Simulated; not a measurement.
input.yaml

```yaml
crystal:
  lattice:
    - [-1.3956974807, 1.6983759599, 1.2448668666]
    - [1.6983759599, -1.3956974807, 1.2448668666]
    - [2.8383180767, 2.8383180767, -0.6905106775]
  atoms:
    - { symbol: Mn, position: [0.0416635149, 0.9583364851, 0.0] }
    - { symbol: Mn, position: [0.7083364851, 0.2916635149, 0.5] }
hamiltonian:
  xc: lda
  pseudopotentials:
    kind: paw
    paw:
      Mn: "pseudopotentials/Mn.paw"
basis:
  ecutwfc: 420
  fft_grid_basis: typed
kpoints:
  mp_grid: { grid: [17, 17, 9], shift: [0, 0, 0] }
magnetization:
  spin_polarized: false
scf:
  occupations: { method: fermi_dirac, width: 0.1 }
  lower_state_search: "off"
output:
  stress: true
```

and its output:

```
Warning: 8 symmetry operations that the atoms keep within the bar at which the run's group was sought (crystal.symmetry.tolerance 1.0e-5, or twice it) were not taken beside the 4 unitary ones that the detection took (of a slab, those that keep its plane). If the more symmetric cell is meant, write the vectors of crystal.lattice to more decimals, or, with the positions in fractional coordinates, give it by lengths and angles (which lays the cell in the standard orientation, to which the deck's other Cartesian keys then refer), with the lengths that are meant to be equal typed equal, the angles likewise, and each angle that the symmetry fixes typed at its exact value (of a frozen-density pass: in the run whose state it reads). The detection then takes those 8 too, where the atoms keep them as a group. The lattice (crystal.lattice as typed, or as saved on a frozen-density pass laid at its state's geometry) misses each of them by more than the tolerance, the farthest off changing a squared length by the fraction 1.0e-4. The run does not impose them: its cell is that one, or, where this deck is also told that its lattice was moved onto its group, that cell laid onto the operations that were taken. If the cell is strained on purpose, what lies past the tolerance is rightly left out.
Warning: the record states the generating functional pbe (its physics header spells it `PBE`), which answers neither for hamiltonian.xc's functional nor for the lda family's — results may be inconsistent (PPs are generated against a specific XC)
Engine: dft, aarch64-unknown-linux-gnu
Pseudopotentials: kind: paw
Pseudopotential: Mn, paw, valence charge 15, recommended cutoff 420 eV (normal) 
Functional definition: SPW92
  exchange = slater_x
  correlation = pw_c
Crystal: 2 atoms, lattice volume = 22.511 Å³
Basis set: ecut = 420 eV, 439 PW (Γ)
Bands: 19, of which v1, the nominal top of the filled ones, is band 15 counted from 1 (14 counted from 0)
Symmetry: 4 space group operations
Space group: C2/c (ITA 15), of the structure as read, at distance tolerance 2.8e-5 Å
k-points: 693 of 2601
Non-local potential: Mn, projectors of the file, l = 0: 3, l = 1: 2, l = 2: 3, l = 3: 1
PAW form: soft (Blöchl's): semilocal exchange-correlation on the pseudo side does not see the compensation charge
PAW frozen core: Mn, regenerated for the run's functional, and the local potential with it (the file was generated under x = pbe(κ = 0.804, μ = 0.2195149727645171), c = pbe(β = 0.06672455060314922))
PAW one-centre angular grid: Mn, 590 points (default); XC on 64 Gauss nodes
Initial density: superposition of atomic densities (neutral atoms: chi_scale 0, normalization atom), corrected by the library's trained network
Initial wavefunctions: pseudopotential atomic-orbital guess
Functional: x = slater, c = lda
SCF iter   1: F=—  HF=-7682.468920 eV  |F-HF|=—  |Δ(HF+E_count)|=         —  Δρ=9.01e-3  dr2=6.16e-3  ethr=1.77e-3  ⟨swp⟩=3.8  Hψ=46535  notcnv=0
SCF iter   2: F=—  HF=-7682.467761 eV  |F-HF|=—  |Δ(HF+E_count)|=   1.16e-3  Δρ=4.02e-3  dr2=1.58e-3  ethr=2.05e-5  ⟨swp⟩=2.4  Hψ=31317  notcnv=0
SCF iter   3: F=—  HF=-7682.467538 eV  |F-HF|=—  |Δ(HF+E_count)|=   2.23e-4  Δρ=1.71e-3  dr2=2.65e-4  ethr=5.28e-6  ⟨swp⟩=2.2  Hψ=16445  notcnv=0
SCF iter   4: F=—  HF=-7682.467482 eV  |F-HF|=—  |Δ(HF+E_count)|=   5.62e-5  Δρ=9.68e-5  dr2=7.35e-7  ethr=8.83e-7  ⟨swp⟩=2.5  Hψ=21506  notcnv=0
SCF iter   5: F=—  HF=-7682.467484 eV  |F-HF|=—  |Δ(HF+E_count)|=   2.45e-6  Δρ=5.85e-5  dr2=3.92e-7  ethr=2.45e-9  ⟨swp⟩=2.0  Hψ=23851  notcnv=0
SCF iter   6: F=-7682.467484 eV  HF=-7682.467484 eV  |F-HF|=3.65e-8  |Δ(HF+E_count)|=   1.75e-8  Δρ=2.29e-5  dr2=4.38e-8  ethr=3.33e-10  ⟨swp⟩=3.4  Hψ=52657  notcnv=0
SCF 1 converged in 6 iterations: F = -7682.467484 eV  dr2 = 4.38e-8
SCF converged after 6 iterations
Free energy (F): -7682.467484 eV
Harris-Foulkes:  -7682.467484 eV  (|F-HF|=3.65e-8)
Internal energy: -7682.366995 eV  (E = F + TS)
E sigma→0 (E₀):  -7682.417240 eV
Entropy (-TS):   -0.100489 eV (-50.244 meV/atom)
Fermi energy:    18.736289 eV
--- Per-component energies (eV) ---
  E_band       = -349.536836
  E_kinetic    = 615.167291
  E_local      = -3230.756102  (includes V_loc(G=0)·N_el)
  E_nonlocal   = 481.833172
  E_hartree    = 1332.926876
  E_xc         = -229.421447
  E_vxc        = -295.290444  (∫ρ·V_xc dr)
  E_paw        = -2477.594012  (= ΣΔE_a)
  E_vpaw       = -586.335859  (= ΣTr[D̂ρ^β])
  E_aug_tail   = -0.000019  (compensation charges beyond the density's cutoff)
  E_ewald      = -4175.290659
  E_core_change = 0.767906  (= ΣΔE_core)
  E_smearing   = -0.100489  (= −TS)
  E_closure    = 0.000000  (closes the sum)
  Σ components = -7682.467484   (vs F -7682.467484, Δ=0.00e0)
--- Stress (GPa, compression-positive) ---
      -29.155052      -0.113546       0.033780
       -0.113546     -29.155052       0.033780
        0.033780       0.033780     -29.049048
  P = ⅓ Tr σ = -29.1197 GPa (-291.197 kbar)
```

The run behind this (2 atoms in its input) needed 7.7 s on 2 threads (processor not recorded). The program was a development build.
